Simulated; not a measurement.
**What a trial cell of Ga3S relaxes into**

Computed with an electronic-structure code, DFT PBE, scalar-relativistic, plane waves, PAW. Cutoff 420 eV, Γ-centred k mesh, Gaussian smearing, no spin polarisation in the final step.

This is the end of a relaxation of cell and atoms.

```
CELL_PARAMETERS angstrom
0.00000 3.39357 3.39357
3.39357 0.00000 3.39357
3.39357 3.39357 0.00000
ATOMIC_POSITIONS crystal
Ga 0.50000 0.50000 0.50000
Ga 0.25000 0.25000 0.25000
Ga 0.75000 0.75000 0.75000
S 0.00000 0.00000 0.00000
```

Energies over the elements count from the elements' standard structures at the same level, with no empirical corrections.

**Question.** What space group does it have?

**Answer.** Fm-3m (No. 225). Conventional cell: a = 6.787 Å. Ga on Wyckoff site b (1 atom of the primitive cell) is coordinated by 8 Ga at 2.94 Å and 6 S at 3.39 Å; Ga on Wyckoff site c (2 atoms of the primitive cell) is coordinated by 4 Ga at 2.94 Å, 4 S at 2.94 Å and 6 Ga at 3.39 Å; S is coordinated by 8 Ga at 2.94 Å and 6 Ga at 3.39 Å.

**Question.** How far does it lie from the elements in energy?

**Answer.** 0.12 eV/atom.

**Question.** Is it a metal?

**Answer.** Yes, bands cross the Fermi level on the 12×12×12 mesh.

The final run used a 12×12×12 mesh on its 4-atom cell and 0.10 eV smearing. The k mesh leaves about 4 meV/atom of noise in metals. The cell came from a trial start, so Ga3S may not exist in this structure.

Cost: 3 runs of about 1 core-minutes in all, on Arm Neoverse V2 (shared hosts).